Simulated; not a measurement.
**In started on a Ge site in diamond Ge, 128 atoms, charge +1**

All numbers come from an electronic-structure code (PAW, plane waves, no spin–orbit coupling) at the single k point (¼, ¼, ¼) without its symmetry partners. The atoms were relaxed with PBEsol in a fixed cell; other functionals are single points on those atoms unless said otherwise. The valence top and gap of the host come from its small cell on a dense mesh, with the band extrema sought between the mesh points, lined up by the mean potential, PBEsol gap 0.00 eV, r²SCAN gap 0.35 eV. The charge correction uses an assumed dielectric constant of 16.0.

Relaxed structure:

```xyz
128
Lattice="0.0000 11.3512 11.3512 11.3512 0.0000 11.3512 11.3512 11.3512 0.0000" Properties=species:S:1:pos:R:3 pbc="T T T"
Ge   11.3488   11.3486    0.0021
Ge   11.3544   17.0246    5.6773
Ge    5.6743    0.0054    5.6767
Ge    5.6750    5.6725    0.0127
Ge    5.6763    5.6755    5.6779
Ge   17.0227   17.0237   11.3518
Ge    5.6711   11.3470    5.6780
Ge    5.6740   11.3452   11.3526
Ge   11.3484   17.0215   17.0267
Ge   11.3466    5.6756   11.3544
Ge   11.3482   11.3490    5.6791
Ge   11.3492   11.3459   17.0242
Ge   11.3505   17.0194   11.3504
Ge   17.0215   11.3511   11.3526
Ge   17.0211   17.0230   17.0304
Ge    1.4202    1.4188    1.4205
Ge    1.4244    7.0950    7.0939
Ge    7.0993    1.4202    7.0948
Ge    7.1010    7.0947    1.4216
Ge    7.0996    7.0960    7.0973
Ge    7.0811    7.0772   12.7629
Ge    7.0805   12.7631    7.0776
Ge    7.1050   12.7599   12.7651
Ge   12.7658    7.0776    7.0772
Ge   12.7654    7.0982   12.7702
Ge   12.7676   12.7703    7.0956
Ge   12.8261   12.8179   12.8150
Ge   12.7703   12.7671   18.4443
Ge   12.7713   18.4422   12.7689
Ge   18.4464   12.7701   12.7706
Ge   18.4471   18.4439   18.4469
Ge   14.1854    2.8351   11.3511
Ge   14.1880   14.1864    5.6780
Ge   14.1863    8.5146   17.0262
Ge   14.1875   19.8598   11.3516
Ge    8.5156   14.1850   17.0250
Ge   19.8606   14.1888   11.3533
Ge    8.5127    8.5122    0.0016
Ge    8.5145    8.5144    5.6802
Ge    8.4935    8.4954   11.3716
Ge   19.8615   19.8622   17.0334
Ge   19.8562   14.1880   17.0289
Ge    8.5004   14.1973   11.3421
Ge   14.1864    8.5107    5.6787
Ge   14.2009    8.4997   11.3487
Ge   14.2025   14.2066   11.3730
Ge   14.1852   14.1863   17.0266
Ge    4.2590    4.2514    1.4197
Ge    4.2607    4.2566    7.0954
Ge    4.2610    9.9282    7.0954
Ge    4.2582    9.9291   12.7705
Ge    9.9334    4.2550    7.0933
Ge    9.9326    4.2568   12.7722
Ge    9.9357    9.9310    1.4219
Ge    9.9354    9.9356    7.1005
Ge    9.8810    9.8651   12.8244
Ge    9.9360    9.9323   18.4475
Ge    9.9328   15.6230    7.0753
Ge    9.9412   15.5956   12.7671
Ge   15.6256    9.9314    7.0793
Ge   15.6033    9.9392   12.7718
Ge   15.6205   15.6160   12.7656
Ge   15.6052   15.6022   18.4468
Ge   14.1871   11.3483    2.8388
Ge   14.1863    5.6757   14.1884
Ge   14.1877   17.0252    8.5165
Ge    2.8366   11.3480    8.5127
Ge   19.8627   11.3492    8.5147
Ge    8.5182   17.0213   14.1881
Ge    8.5166    5.6771    8.5178
Ge   19.8570   17.0260   14.1911
Ge    8.5099   11.3496    2.8397
Ge    8.4956   11.3675    8.5006
Ge    8.4977   11.3327   14.2090
Ge    8.5120   17.0264    8.5168
Ge   14.1835    5.6757    8.5161
Ge   14.2049   11.3433    8.4982
Ge   14.2010   11.3709   14.2098
Ge   14.1879   17.0223   14.1889
Ge    4.2608    1.4188    4.2533
Ge    4.2598    7.0948    4.2560
Ge    4.2621    7.0941    9.9313
Ge    4.2586   12.7668    9.9334
Ge    9.9337    1.4196    9.9343
Ge    9.9350    7.0921    4.2590
Ge    9.9351    7.1005    9.9375
Ge    9.9319    7.0762   15.6241
Ge    9.9328   12.7701    4.2585
Ge    9.8841   12.8255    9.8605
Ge    9.9391   12.7663   15.5991
Ge    9.9370   18.4454    9.9341
Ge   15.6229    7.0800    9.9331
Ge   15.6036   12.7726    9.9369
Ge   15.6190   12.7647   15.6192
Ge   15.6081   18.4434   15.6054
Ge   11.3476   14.1877    2.8406
Ge   11.3507   19.8617    8.5146
Ge    5.6800   14.1829   14.1872
Ge   17.0251   14.1870    8.5179
Ge   17.0241    8.5152   14.1889
Ge    5.6794    8.5153    8.5196
Ge   17.0262   19.8595   14.1901
Ge    5.6743   14.1840    8.5154
Ge   11.3488   14.1863   19.8646
Ge   11.3509   19.8596   14.1914
Ge   11.3593    8.4966    8.5013
Ge   11.3292    8.4898   14.2166
Ge   11.3333   14.2127    8.4938
Ge   11.3698   14.1991   14.2053
Ge   17.0247    8.5136    8.5202
Ge   17.0199   14.1860   14.1912
Ge    1.4231    4.2565    4.2559
Ge    1.4226    9.9326    9.9330
Ge    7.0993    4.2553    4.2555
Ge    7.0973    4.2596    9.9320
Ge    7.0956    9.9323    4.2591
Ge    7.1062    9.9343    9.9353
Ge    7.0853    9.9289   15.6195
Ge    7.0866   15.6161    9.9312
Ge   12.7695    4.2564    9.9336
Ge   12.7727    9.9321    4.2560
Ge   12.8380    9.8649    9.8574
Ge   12.7719    9.9318   15.5990
Ge   12.7749   15.6006    9.9317
Ge   12.7697   15.6151   15.6140
Ge   18.4491    9.9345    9.9353
Ge   18.4434   15.6048   15.6036
In   11.3471   11.3445   11.3530
```

Chemical potentials μ are those of reference phases of the elements at zero temperature by the same functional (the usual solids, diamond for C, grey Sn, and the molecules H2, N2, O2, F2, Cl2, Br2 and S8).

```
functional  E(defect) − E(host) − Σ nμ + q·E_VBM (eV)  monopole (eV)  alignment (eV)  formation energy at E_F = VBM (eV)  moment (μB)             wall time, shared host
    PBEsol                                       0.65           0.09           -0.03                                0.71          0.0  16 s on NVIDIA GB200 (relaxation)
```

Question: Estimate the formation energy and moment that r²SCAN gives on these atoms.

Answer: 0.71 eV at E_F = VBM (0.65 eV before the monopole term 0.09 eV and the alignment -0.03 eV), moment 0.0 μB.

r²SCAN one-electron levels near the gap (the ten most localised at most), from the host's valence top, not corrected for the charge's images:

```csv
level (eV),spin,filling,atoms sharing it,element of the atom with most weight
0.00,up,0.87,98.8,spread
0.00,down,0.87,98.8,spread
0.04,up,0.13,96.6,spread
0.04,down,0.13,96.6,spread
0.54,up,0.00,121.5,spread
0.54,down,0.00,121.5,spread
```

The charge may sit partly in a band of the host, at the cell's one k point and not at the band edge; then the formation energy is too high and the charge correction doesn't apply as it stands.

One k point and a cell of this size can leave errors of several tenths of an eV in such numbers.
